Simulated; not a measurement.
Computed with an electronic-structure code, DFT PBE, scalar-relativistic, plane waves, PAW. Cutoff 420 eV, Γ-centred meshes of about 0.25 Å⁻¹ or finer for metals and 0.3 Å⁻¹ for insulators (2π included), Gaussian smearing. These runs have no spin polarisation.

These are static total energies at zero pressure.

Compare these two cells of GeIrPt6, each relaxed at this level.

A. Space group Fm-3m (No. 225), cubic, a = 7.911 Å. Around Ge lie 12 Pt at 2.80 Å; Ir is surrounded by 12 Pt at 2.80 Å; Pt has 2 Ge at 2.80 Å, 2 Ir at 2.80 Å and 8 Pt at 2.80 Å.

B. Space group P4/mmm (No. 123), tetragonal, a = 3.932 Å, c = 8.001 Å. Ge is surrounded by 12 Pt at 2.78–2.81 Å; Ir is surrounded by 12 Pt at 2.78–2.80 Å; around Pt on a site of symmetry 4/mmm lie 4 Ir at 2.78 Å and 8 Pt at 2.80 Å; around Pt on a second site of symmetry 4/mmm lie 4 Ge at 2.78 Å and 8 Pt at 2.81 Å; around Pt on a site of symmetry 2mm lie 8 Pt at 2.78–2.81 Å, 2 Ir at 2.80 Å and 2 Ge at 2.81 Å.

Question: Which arrangement of the elements on these sites is preferred, and by what margin?

Answer: A is lower, by 63 meV/atom. The two share one framework of sites and differ in which element sits where. A has space group Fm-3m (No. 225), 15.5 Å³/atom and no gap on its mesh; B has space group P4/mmm (No. 123), 15.5 Å³/atom and no gap. Counting Ir or Pt atoms around Ge (for each partner element, those within 1.25 times its shortest distance or 1.15 times the sum of covalent radii, where it is the nearest in units of that sum or under 1.3), A and B both have Ge 12. Both come from trial cells of a structure search.

Spin–orbit coupling, which can matter for Ir and Pt, is left out. Trial moments fell under 0.15 μB along the way in Fm-3m and P4/mmm; another start might hold them. With atoms moved at random, A came back. B had no clear such test and can be a saddle point.

Wall time of the runs, where recorded: PBE single point (2 runs, 8 atoms), 20 to 47 s each on one thread; PBE cell relaxation (2 runs, 8 atoms), 74 s to 2.4 min each on one thread; PBE phonon run, 31 min on 3 threads. They ran on Arm Neoverse V1. Launch command of the longest: `dft run input.yaml --threads 3 --pin off --max-ram 7680MiB --backend cpu --events-out ev --progress --plain --runs-dir out`. The times give a sense of scale, and aren't a controlled comparison. The hosts were shared with other jobs. The program was a development build.
